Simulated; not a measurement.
Elements on the sites of an ideal bcc lattice, at a guessed lattice constant:

```xyz
16
Lattice="6.2996 0.0000 0.0000 0.0000 6.2996 0.0000 0.0000 0.0000 6.2996" Properties=species:S:1:pos:R:3 pbc="T T T"
Be    3.1498    0.0000    0.0000
Be    1.5749    1.5749    1.5749
Be    3.1498    3.1498    3.1498
Be    4.7247    4.7247    1.5749
Mg    0.0000    0.0000    0.0000
Mg    3.1498    3.1498    0.0000
Mg    4.7247    1.5749    1.5749
Mg    1.5749    4.7247    4.7247
Al    0.0000    3.1498    0.0000
Al    3.1498    0.0000    3.1498
Al    1.5749    4.7247    1.5749
Al    4.7247    4.7247    4.7247
Zn    0.0000    0.0000    3.1498
Zn    0.0000    3.1498    3.1498
Zn    1.5749    1.5749    4.7247
Zn    4.7247    1.5749    4.7247
```

Cell and atoms were relaxed without symmetry on coarser meshes and computed once more. These are results of DFT PBE, scalar-relativistic, plane waves, PAW, not measurements.

Plane waves to 420 eV, a k mesh through Γ of 5×5×6 on the computed 16-atom cell and Gaussian smearing (0.10 eV); no spin polarisation.

The relaxation ran on 2×2×2 (shifted) and then 3×4×3 k points with a smearing of 0.1 eV, from sites shaken by 0.02 Å.

Task: What does the relaxation give?

Result: A volume of 16.37 Å³/atom and no gap on the mesh. It lies 0.14 eV/atom above the elements' standard states (static lattices, no corrections for gases). The atoms leave their sites by 0.76 Å (root mean square) and 1.47 Å at most, and the cell stretches by up to 21.4 % at fixed volume, so the lattice hasn't survived.

```xyz
16
Lattice="6.6168 -0.9199 -0.5431 -0.8989 6.5395 0.4099 -0.5127 0.3720 6.2303" Properties=species:S:1:pos:R:3 pbc="T T T"
Be    2.9946    5.4950    6.2317
Be    0.5929    2.4661    2.0601
Be    2.6461    2.9032    2.9211
Be    3.9178    4.4417    2.0280
Mg    0.3614    0.0149    0.1340
Mg    2.8306    2.5396    0.2808
Mg    4.7448    0.4915    1.2504
Mg    1.1420    5.0142    4.5822
Al   -0.7937    3.4624    6.1596
Al    2.1886    0.6339    2.4066
Al    1.5651    4.7703    1.5010
Al    3.9951    4.2142    4.4836
Zn   -0.9889    6.5230    3.6191
Zn    5.4686    2.7757    2.6861
Zn    0.7652    2.1176    4.3776
Zn    3.5757    1.0732    4.6485
```

The final mesh leaves forces up to 0.12 eV/Å and stresses up to 0.4 GPa: the relaxation ran on a coarser mesh, so the cell's shape, its bonds and its energy belong partly to that mesh.

Cost: 2 runs of about 14 core-minutes in all (earlier runs that led there not counted), on Intel Xeon Processor @ 2.50GHz (Skylake/Cascade Lake) (shared hosts).